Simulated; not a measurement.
Input

```yaml
crystal:
  lattice:
    - [3.6395052102, 0.0, 0.0]
    - [-1.8197526051, 3.1519039692, 0.0]
    - [0.0, 0.0, 5.9110370954]
  atoms:
    - { symbol: Gd, position: [0.3333333333, 0.6666666667, 0.25], spin: 7.588 }
    - { symbol: Gd, position: [0.6666666667, 0.3333333333, 0.75], spin: 7.588 }
hamiltonian:
  xc: r2scan
  pseudopotentials:
    kind: paw
    paw:
      Gd: "pseudopotentials/Gd.paw"
basis:
  ecutwfc: 500
  fft_grid_basis: typed
kpoints:
  mp_grid: { grid: [10, 10, 6], shift: [0, 0, 0] }
magnetization:
  spin_polarized: true
scf:
  occupations: { method: methfessel_paxton, width: 0.03 }
  lower_state_search: "off"
output:
  stress: true
  write_density: true
  write_potential: true
  elf: true
  volumetric_format: npy
```

Output

```
Engine: dft, aarch64-unknown-linux-gnu
Pseudopotentials: kind: paw
Pseudopotential: Gd, paw, valence charge 18, recommended cutoff 500 eV (meta_gga) 
Functional definition: r2SCAN
  parameter k0 = 0.174
  parameter k1 = 0.065
  parameter a1 = 4.9479
  exchange = r2scan_x(k0 = k0, k1 = k1, a1 = a1)
  correlation = r2scan_c
Crystal: 2 atoms, lattice volume = 67.808 Å³
Basis set: ecut = 500 eV, 1761 PW (Γ), exchange–correlation on 108×108×180 points (64 copies of the dense FFT grid, shifted against one another)
Bands: 31, of which v1, the nominal top of the filled ones, is band 18 counted from 1 (17 counted from 0)
Symmetry: 24 space group operations
Space group: P63/mmc (ITA 194), of the structure as read, at distance tolerance 4.1e-5 Å
Magnetic group: BNS 194.263 (UNI 1493), of the structure as read, at distance tolerance 4.1e-5 Å
k-points: 56 of 600
Non-local potential: Gd, projectors of the file, l = 0: 3, l = 1: 2, l = 2: 2, l = 3: 3
PAW form: soft (Blöchl's): semilocal exchange-correlation on the pseudo side does not see the compensation charge
PAW frozen core: Gd, regenerated for the run's functional (the file was generated under x = pbe(κ = 0.804, μ = 0.2195149727645171), c = pbe(β = 0.06672455060314922))
PAW one-centre angular grid: Gd, 2702 points (default); XC on 224 Gauss nodes
Initial density: superposition of atomic densities (chi_scale 0.1, normalization cell)
Starting moments: Σ|m| = 15.176 μB on 2 of 2 sites
Initial wavefunctions: pseudopotential atomic-orbital guess
Functional: x = r2scan, c = r2scan; τ floored in thin density (d = 2e-4 eV/Å³)
SCF iter   1: F=—  HF=-18683.421814 eV  |F-HF|=—  |Δ(HF+E_count)|=         —  Δρ=2.79e-1 (↑2.13e-1 ↓2.79e-1)  dr2=2.58e0  dr2_τ=7.71e-1  dr2_m=3.76e1  M=16.781 μB ∫|m|=16.781 μB  β_m=1.00  ethr=3.10e-3  ⟨swp⟩=5.4  Hψ=11831  notcnv=0
spin=Collinear: Kerker preconditioning applied to the charge; magnetization (m = ρ↑ − ρ↓) channel mixes plain (no charge-response kernel on spin).
SCF iter   2: F=—  HF=-18673.415116 eV  |F-HF|=—  |Δ(HF+E_count)|=    1.00e1  S|Δr|=    0.00e0  Δρ=4.36e-2 (↑1.56e-2 ↓4.36e-2)  dr2=9.03e-1  dr2_τ=1.13e-1  dr2_m=4.66e-1  M=16.073 μB ∫|m|=16.073 μB  β_m=0.30  ethr=3.10e-3  ⟨swp⟩=3.0  Hψ=9468  notcnv=0  defer=142  κ⁻¹=1.0e0(r=1)
SCF iter   3: F=—  HF=-18681.900933 eV  |F-HF|=—  |Δ(HF+E_count)|=    8.49e0  S|Δr|=    0.00e0  Δρ=2.37e-2 (↑1.84e-2 ↓2.37e-2)  dr2=1.19e-1  dr2_τ=9.80e-3  dr2_m=2.57e-1  M=16.019 μB ∫|m|=16.019 μB  β_m=0.30  ethr=2.51e-3  ⟨swp⟩=2.4  Hψ=7272  notcnv=0  defer=158  κ⁻¹=2.7e-2(r=2)
SCF iter   4: F=—  HF=-18687.037606 eV  |F-HF|=—  |Δ(HF+E_count)|=    5.14e0  S|Δr|=    0.00e0  Δρ=1.74e-2 (↑1.41e-2 ↓1.74e-2)  dr2=5.05e-2  dr2_τ=4.77e-3  dr2_m=1.46e-1  M=15.992 μB ∫|m|=15.992 μB  β_m=0.30  ethr=3.29e-4  ⟨swp⟩=2.6  Hψ=8105  notcnv=0  defer=158  κ⁻¹=2.9e-3(r=3)
...
SCF iter  19: F=—  HF=-18692.475888 eV  |F-HF|=—  |Δ(HF+E_count)|=   7.25e-7  S|Δr|=    0.00e0  Δρ=2.68e-6 (↑1.27e-6 ↓2.68e-6)  dr2=6.32e-9  dr2_τ=2.64e-10  dr2_m=1.46e-9  M=15.910 μB ∫|m|=15.991 μB  β_m=1.20  ethr=4.42e-11  ⟨swp⟩=9.1  Hψ=21116  notcnv=0  κ⁻¹=6.0e-6(r=8)
SCF iter  20: F=—  HF=-18692.475887 eV  |F-HF|=—  |Δ(HF+E_count)|=   2.82e-7  S|Δr|=    0.00e0  Δρ=1.64e-6 (↑1.59e-6 ↓1.64e-6)  dr2=3.48e-9  dr2_τ=5.70e-10  dr2_m=5.56e-10  M=15.910 μB ∫|m|=15.991 μB  β_m=1.20  ethr=1.75e-11  ⟨swp⟩=8.8  Hψ=19676  notcnv=0  κ⁻¹=4.0e-6(r=8)
SCF iter  21: F=—  HF=-18692.475888 eV  |F-HF|=—  |Δ(HF+E_count)|=   1.31e-7  S|Δr|=    0.00e0  Δρ=9.48e-7 (↑9.48e-7 ↓9.12e-7)  dr2=1.15e-9  dr2_τ=1.87e-10  dr2_m=1.99e-10  M=15.910 μB ∫|m|=15.991 μB  β_m=1.20  ethr=9.67e-12  ⟨swp⟩=7.7  Hψ=17048  notcnv=0  κ⁻¹=2.6e-5(r=8)
SCF iter  22: F=-18692.475888 eV  HF=-18692.475888 eV  |F-HF|=4.62e-10  |Δ(HF+E_count)|=   1.32e-7  S|Δr|=    0.00e0  Δρ=2.47e-7 (↑2.24e-7 ↓2.47e-7)  dr2=5.68e-11  dr2_τ=2.48e-12  dr2_m=5.98e-12  M=15.910 μB ∫|m|=15.991 μB  ethr=3.19e-12  ⟨swp⟩=7.2  Hψ=15785  notcnv=0
SCF 1 converged in 22 iterations: F = -18692.475888 eV  dr2 = 5.68e-11
this state was not tested for a lower state beside it, because cold or Methfessel-Paxton smearing, or corrected tetrahedra, fill the levels in a way that the test cannot read (fill_not_monotonic; see scf.lower_state_search)
SCF converged after 22 iterations
Magnetization: 15.9098 μB (25.9549 up, 10.0451 down)
Absolute magnetization: 15.9907 μB (∫|ρ↑−ρ↓|, with the PAW one-centre terms)
Spin contamination: 0.0791 ħ² per cell (⟨S²⟩ above its minimum at these occupations)
Per-site moments (μB) at R_I (Å): [(7.600538794180871, 1.4958698463982603), (7.60053879418087, 1.4958698463982603)]
Free energy (F): -18692.475888 eV
Harris-Foulkes:  -18692.475888 eV  (|F-HF|=4.62e-10)
Internal energy: -18692.476006 eV  (E = F + TS)
E sigma→0 (E₀):  -18692.475917 eV
Entropy (-TS):   0.000118 eV (0.059 meV/atom)
Fermi energy:    12.143792 eV
--- Per-component energies (eV) ---
  E_band       = -108.458060
  E_kinetic    = 805.984743
  E_local      = -4276.692687  (includes V_loc(G=0)·N_el)
  E_nonlocal   = 567.599692
  E_hartree    = 1759.311986
  E_xc         = -450.988158
  E_vxc        = -565.689155  (∫ρ·V_xc dr)
  E_paw        = -12935.112072  (= ΣΔE_a)
  E_vpaw       = -188.937585  (= ΣTr[D̂ρ^β])
  E_aug_tail   = 0.000000  (compensation charges beyond the density's cutoff)
  E_vtau       = 30.653396  (kinetic-family band-sum trace: ∫τ·v_τ [+ j·A + Jᵃ·Aᵃ] dr)
  E_ewald      = -4163.258160
  E_core_change = 0.678650  (= ΣΔE_core)
  E_smearing   = 0.000118  (= −TS)
  E_closure    = -0.000000  (closes the sum)
  Σ components = -18692.475888   (vs F -18692.475888, Δ=0.00e0)
--- Stress (GPa, compression-positive) ---
        0.014389       0.000000      -0.000000
        0.000000       0.014389       0.000000
       -0.000000       0.000000      -0.090776
  P = ⅓ Tr σ = -0.0207 GPa (-0.207 kbar)
--- Band table (eV; the first three rows and the last of 112) ---
  k-point 0 ↑: bands = ["-35.2822", "-35.2209", "-12.3629", "-11.7725", "-11.7725", "-11.6917", "-11.6830", "-11.6830", "6.1617", "6.2125", "6.2261", "6.2884", "6.2884", "6.2913", "6.2913", "6.3021", "6.3076", "6.3076", "6.3434", "6.3434", "6.3666", "6.3706", "6.4666", "9.0621", "12.4367", "13.1964", "13.2151", "13.2151", "13.7870", "13.7870", "14.5604"]
  k-point 1 ↑: bands = ["-35.2781", "-35.2250", "-12.3206", "-11.7666", "-11.7666", "-11.7396", "-11.6891", "-11.6891", "6.1814", "6.2214", "6.2261", "6.2737", "6.2737", "6.2969", "6.2969", "6.2990", "6.3114", "6.3114", "6.3501", "6.3501", "6.3669", "6.3704", "6.6335", "8.9818", "12.1903", "12.9958", "13.1379", "13.1379", "13.6561", "13.6561", "14.8369"]
  k-point 2 ↑: bands = ["-35.2670", "-35.2363", "-12.2033", "-11.8682", "-11.7503", "-11.7503", "-11.7055", "-11.7055", "6.1915", "6.2105", "6.2530", "6.2662", "6.2662", "6.2800", "6.2800", "6.2896", "6.3332", "6.3332", "6.3553", "6.3553", "6.3676", "6.3696", "7.1566", "8.6146", "11.9031", "12.5211", "13.0719", "13.0719", "13.3839", "13.3839", "15.4532"]
  k-point 55 ↓: bands = ["-31.3396", "-31.3396", "-9.4229", "-9.4229", "-9.2477", "-9.2477", "-8.9356", "-8.9356", "11.6090", "11.6090", "12.4896", "12.4896", "13.3634", "13.3634", "13.3749", "13.3749", "13.4313", "13.4313", "13.5339", "13.5339", "13.6201", "13.6201", "13.6564", "13.6564", "13.7863", "13.7863", "14.3260", "14.3260", "15.7058", "15.7058", "18.3589"]
```

Command:

```sh
dft run input.yaml --threads 2 --pin off --max-ram 5120MiB --backend cpu --events-out ev --progress --plain --runs-dir out
```

On 2 threads of Arm Neoverse V2 (shared host) this took about 38 s of wall time and 70 s of CPU time, with 0.63 GiB at the peak.

With an open f shell the SCF can settle in more than one state.
